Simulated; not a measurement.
All numbers below come from DFT PBE, scalar-relativistic, plane waves, PAW. All cells share a 420 eV cutoff and Γ-centred k meshes spaced about 0.3 Å⁻¹ or finer (0.25 for metals, 2π included). No spin polarisation.

These are static total energies at zero pressure.

Two relaxed structures of HfSi3W:

A.

Space group I4mm (No. 107). a = 3.203 Å, b = 3.203 Å, c = 14.928 Å, α = 90.00°, β = 90.00°, γ = 90.00°
```json
{"atom": "Hf", "site": "2a", "symmetry": "4mm", "x": "0.0000", "y": "0.0000", "z": "0.0059"}
{"atom": "Si", "site": "2a", "symmetry": "4mm", "x": "0.0000", "y": "0.0000", "z": "0.3812"}
{"atom": "Si", "site": "2a", "symmetry": "4mm", "x": "0.5000", "y": "0.5000", "z": "0.1191"}
{"atom": "Si", "site": "2a", "symmetry": "4mm", "x": "0.0000", "y": "0.0000", "z": "0.2030"}
{"atom": "W", "site": "2a", "symmetry": "4mm", "x": "0.5000", "y": "0.5000", "z": "0.2908"}
```

B.

Space group I-4m2 (No. 119). a = 3.681 Å, b = 3.681 Å, c = 11.475 Å, α = 90.00°, β = 90.00°, γ = 90.00°
| atom | site | symmetry | x | y | z |
| --- | --- | --- | --- | --- | --- |
| Hf | 2a | -4m2 | 0.0000 | 0.0000 | 0.0000 |
| Si | 4e | 2mm. | 0.5000 | 0.5000 | 0.1003 |
| Si | 2c | -4m2 | 0.0000 | 0.5000 | 0.2500 |
| W | 2d | -4m2 | 0.5000 | 0.0000 | 0.2500 |

Question: Which form is favoured at zero pressure, and by what margin per atom?

Answer: A is lower, by 94 meV/atom. A has space group I4mm (No. 107), 15.3 Å³/atom and no gap on its mesh; B has space group I-4m2 (No. 119), 15.5 Å³/atom and no gap. Counting Si atoms around Hf and W (those within 1.25 times the shortest such distance or 1.15 times the sum of covalent radii; a plus sign parts nearer from farther groups), A has Hf 9, W 9 and B has Hf 8+4, W 8. B holds Si–Si bonds in all directions (shortest 2.30 Å); in A the shortest Si–Si distance is 2.59 Å, near bonding range too. Both come from trial cells of a structure search.

Spin–orbit coupling, which can matter for Hf and W, is left out. Cells relaxed within their symmetry can be saddle points.

Wall times, where recorded: PBE cell relaxation (2 runs, 5 atoms), 1.8 to 3.8 min each on one thread; PBE phonon run, 18 min on 3 threads. They ran on Intel Xeon Platinum 8259CL (Skylake/Cascade Lake). Launch command of the longest: `dft run input.yaml --threads 3 --pin off --max-ram 7680MiB --backend cpu --events-out ev --progress --plain --runs-dir out`. The times give a sense of scale, and aren't a controlled comparison. The hosts were shared, so the times are rough. The program was a development build.
